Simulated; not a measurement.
**SbMo, a cell with some sites substituted**

```
Mo Sb
1.0
    -0.01591    2.76172    2.70264
     2.87220   -0.06601    2.75273
     2.85436    2.79398   -0.04817
Mo Sb
1 1
Direct
  0.49290 0.52210 0.50584
  0.96753 0.07599 0.00484
```

Single point with PBE, spin-orbit coupling. Cutoff 420 eV, PAW datasets, 6×6×6 (shifted by 0.5, 0, 0.5 steps) k mesh, fermi-dirac filling (width 0.0543 eV).

Magnetic state (reached from a saved solution, and it need not be the lowest): Mo1 along (0.34, 0.62, -0.71).

Q: What happens at the Fermi level?

A: It is a metal, with about 2.6 states/eV a cell as the mean within 0.25 eV of the Fermi level, mostly Mo d (81 %).

Q: How large are the moments?

A: Mo1 1.50 μB of spin moment in Bader basins; net size 1.46 μB a cell.

Q: What is the formation energy?

A: 0.85 eV an atom against the elements' usual phases (free molecules for gases, crystals otherwise, with no correction for O₂ or N₂), so at this geometry it isn't bound against them. Relaxing would lower it.

Q: What does the stress say?

A: The pressure is -1.4 GPa (compression positive), so with the atoms held at these fractions the cell would first shrink; the forces are large, so a full relaxation may end otherwise. The principal stresses -3.6, -2.6, 2.1 GPa differ, so its shape would change too.

Origin: a cell with some sites substituted, so it need not be a known compound. Caveats: the k mesh is coarse if the cell is a metal; the SCF threshold is loose for a stress.

The run behind this (2 atoms in its input) took 72 s of wall time on 2 threads of Intel Xeon 6975P-C (Granite Rapids), with a peak memory of 0.96 GiB. The command was `dft run input.yaml --threads 2 --pin off --max-ram 5120MiB --backend cpu --events-out ev --progress --plain --runs-dir out`. The host was shared with other jobs. The program was a development build.
